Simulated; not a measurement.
The cell below belongs to a search over invented structures; it isn't taken from experiment.

Input and command of a plane-wave DFT calculation:

```yaml
crystal:
  lattice:
    - [5.7128254495, 0.0, 0.0]
    - [0.0, 5.7128254495, 0.0]
    - [0.0, 0.0, 2.8519331239]
  atoms:
    - { symbol: Al, position: [0.7473685518, 0.7473685518, 0.0] }
    - { symbol: Al, position: [0.7473685518, 0.2526314482, 0.0] }
    - { symbol: Al, position: [0.2526314482, 0.7473685518, 0.0] }
    - { symbol: Al, position: [0.2526314482, 0.2526314482, 0.0] }
    - { symbol: Fe, position: [0.5, 0.5, 0.5] }
    - { symbol: Co, position: [0.5, 0.0, 0.5] }
    - { symbol: Co, position: [0.0, 0.5, 0.5] }
    - { symbol: Co, position: [0.0, 0.0, 0.5] }
basis:
  ecutwfc: 420
kpoints:
  mp_grid: { grid: [8, 8, 14] }
hamiltonian:
  xc: pbe
scf:
  occupations: { method: gaussian, width: 0.1 }
output:
  forces: true
  stress: true
  eigenvalues: true
relax:
  adjacent_minimum: "off"
  f_tol: 0.01
  max_steps: 80
  cell: { stress_tol: 0.05 }
```

```bash
dft run input.yaml --threads 1 --pin off --max-ram 2560MiB --backend cpu --events-out ev --progress --plain --runs-dir out
```

Processor: Arm Neoverse V2, 1 thread, on a host shared with other jobs.

Task: How long does it run, and how much memory does it take?

Result: About 2.1 min, peak memory 0.65 GiB. It solves 48 bands at 120 k points (after reduction by symmetry) with about 1861 plane waves (on the last cell), in 26 SCF iterations over 4 ionic steps.
